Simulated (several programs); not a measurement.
## What each method gives for RbH (honeycomb monolayer)

A free-standing honeycomb monolayer of RbH, relaxed with r2SCAN in the unnamed code, was computed with several methods. In-plane lattice: a = 4.769 Å, b = 4.769 Å, γ = 120.0°; thickness between the outer nuclei 0.00 Å. Rb has 3 H at 2.75 Å; H has 3 Rb at 2.75 Å. Spin-unpolarised throughout. Whether this structure exists isn't addressed.

```
CELL_PARAMETERS angstrom
4.76904 0.00000 0.00000
-2.38452 4.13011 0.00000
0.00000 0.00000 24.60000
ATOMIC_POSITIONS crystal
Rb 0.33333 0.66667 0.33328
H 0.66667 0.33333 0.33339
```
The sheet repeats along a and b alone.

Gaps and times are for a single point on this cell. Times are rough, from shared hosts (AMD EPYC 7R13 Processor; Arm Neoverse V1; NVIDIA H100 80GB HBM3), and each method has its own mesh and cell size. PM6 (MOPAC), PM7 (MOPAC), GFN1-xTB (tblite), GFN2-xTB (tblite) treat a cluster of cells at its zone centre, which samples few k points: where these miss a band edge, the gap comes out too large for that reason alone. Gaps from k meshes are read at a limited set of points (mesh, symmetry points, PBE's band edges), so each method's own least gap may be somewhat smaller. xTB and the PM methods were fitted mostly to molecules, and can miss a solid's gap by electronvolts. Minimal bases can be far off for gaps. Times of the plane-wave ladder aren't listed, since it ran on unlike processors and cards. GLLB-SC's gap includes the derivative discontinuity. d marks a direct gap, i an indirect one (no mark: not told apart), a dash a value that wasn't computed or didn't pass its checks.

| method | kind | gap (eV) | atoms computed | processor time |
| --- | --- | --- | --- | --- |
| PM7 (MOPAC) | semi-empirical | 8.30 | cluster | – |
| PM6 (MOPAC) | semi-empirical | 5.85 | cluster | – |
| GFN1-xTB (tblite) | tight binding | 3.90 | cluster | – |
| GFN2-xTB (tblite) | tight binding | 4.80 | cluster | – |
| light PBE (260 eV and a coarse mesh) | light plane-wave | 2.86 i | 2 | 2.1 s |
| LDA | semilocal | 2.94 i | 2 | – |
| PBE | semilocal | 2.86 i | 2 | – |
| PBE/single zeta (GPAW) | small basis | 2.78 i | 2 | – |
| PBE+SOC | semilocal | 2.84 i | 2 | – |
| r2SCAN | semilocal | 3.40 i | 2 | – |
| HSE06+SOC | hybrid | 3.59 i | 2 | – |
| Hartree-Fock | exact exchange | 7.33 i | 2 | – |
| HSE06 | hybrid | 3.61 i | 2 | – |
| PBE0 | hybrid | 4.24 i | 2 | – |
| r2SCANh | hybrid | 3.87 i | 2 | – |
| GLLB-SC (GPAW) | model potential | 8.83 | 2 | – |

Against HSE06 (3.61 eV) and with closed or daggered gaps left aside, the nearest gap at the points sampled is that of HSE06+SOC (-0.02 eV) and the farthest that of GLLB-SC (GPAW) (+5.22 eV). HSE06 is only a yardstick of convenience, and nearness to it can be luck.

Only the rows marked +SOC include spin-orbit coupling.
